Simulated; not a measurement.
# Zr2Cu: the cost of one run

All numbers are computed with the Python package of the program. The levels of theory stand in the script.

### Step 1. The system

It takes space group I4/mmm (No. 139, tetragonal). Conventional cell: a = 3.220 Å, b = 3.220 Å, c = 11.183 Å, α = 90.00°, β = 90.00°, γ = 90.00°. Zr (site symmetry 4mm) is surrounded by 4 Cu at 2.90 Å and 8 Zr at 3.04 to 3.22 Å. Cu (site symmetry 4/mmm) is surrounded by 8 Zr at 2.90 Å and 4 Cu at 3.22 Å.

No structure file is read: the coordinates are typed or built in the script.

### Step 2. The code

Contents of zr2cu_xc.py:

```python
'''One structure of Zr2Cu under several functionals.'''

from dataclasses import dataclass

import dft as az


@dataclass
class Settings:
    cutoff: int = 420
    mesh: tuple[int, ...] = (13, 13, 13)
    smearing: str = 'fermi_dirac'


cfg = Settings()


def main() -> None:
    cell = (
        az.Lattice.from_parameters(3.2204, 3.2204, 11.1832, alpha=90, beta=90, gamma=90)
        .space_group(139, hermann_mauguin='I4/mmm')
        .atom('Zr', [0.0, 0.0, 0.34])
        .atom('Cu', [0.0, 0.0, 0.0])
        .primitive()
    )

    setup = (
        cell.calculation()
        .basis(cfg.cutoff)
        .kpoints(*cfg.mesh, center='gamma')
        .occupations(cfg.smearing)
        .stress()
    )

    rows = []
    for value in ['blyp', 'pbesol', 'lda']:
        summary = setup.functional(value).run().report
        rows.append((value, summary['free_energy_ev'] / len(summary['lattice']['sites']), summary['n_iterations'], sum(summary['stress_gpa'][i][i] for i in range(3)) / 3, summary['n_kpoints']))

    print('  functional   F/atom (eV)    iterations       P (GPa)      k-points')
    for row in rows:
        print(f'{str(row[0]):>12s}  {row[1]:12.5f}  {row[2]:12d}  {row[3]:12.3f}  {row[4]:12d}')


if __name__ == '__main__':
    main()
```

### Step 3. Running it

Run with:

```bash
$ python zr2cu_xc.py
```

What time and memory should one allow on 1 thread of Intel Xeon 6975P-C (Granite Rapids), shared host?

About 20 s, with a peak of 0.59 GiB.
